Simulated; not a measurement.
# Two states of NiO

```yaml
crystal:
  lattice:
    - [4.09975, 2.04987, 2.04987]
    - [2.04987, 4.09975, 2.04987]
    - [2.04987, 2.04987, 4.09975]
  atoms:
    - { symbol: Ni, position: [0.00000, 0.00000, 0.00000] }
    - { symbol: Ni, position: [0.50000, 0.50000, 0.50000] }
    - { symbol: O, position: [0.25000, 0.25000, 0.25000] }
    - { symbol: O, position: [0.75000, 0.75000, 0.75000] }
```

Level: r2SCAN; 500 eV; 7×7×7 Γ-centred mesh; fermi-dirac occupations (width 0.0104 eV); the program, fixed geometry.

State A: Ni1 up, Ni2 up (collinear spin). State B: Ni1 up, Ni2 down (collinear spin).

**Question.** Compare the two self-consistent states.

**Answer.** State B is lower by 97.7 meV an atom at zero smearing.

```
state  free energy (meV/atom)  largest moment in a small sphere (μB)  net moment (μB/cell)  gap on mesh (eV)  pressure (GPa)  largest force (eV/Å)
    A                    97.7                                   1.66                  4.00              0.59            16.0                  0.00
    B                     0.0                                   1.55                  0.00              2.53            11.0                  0.00
```

Origin: a known structure type with other elements, at an estimated volume, so it need not be a known compound. Caveats: atoms or cell far from equilibrium; gaps of Fe, Co and Ni magnets come out low on these datasets; an odd or shifted mesh can miss the band edges, so this level's true gap may be smaller.

Cost: of two timed runs behind this (inputs of 4 atoms), the shorter took 31 s of wall time and the longer 36 s, on one thread (processor not recorded). The program was a development build.
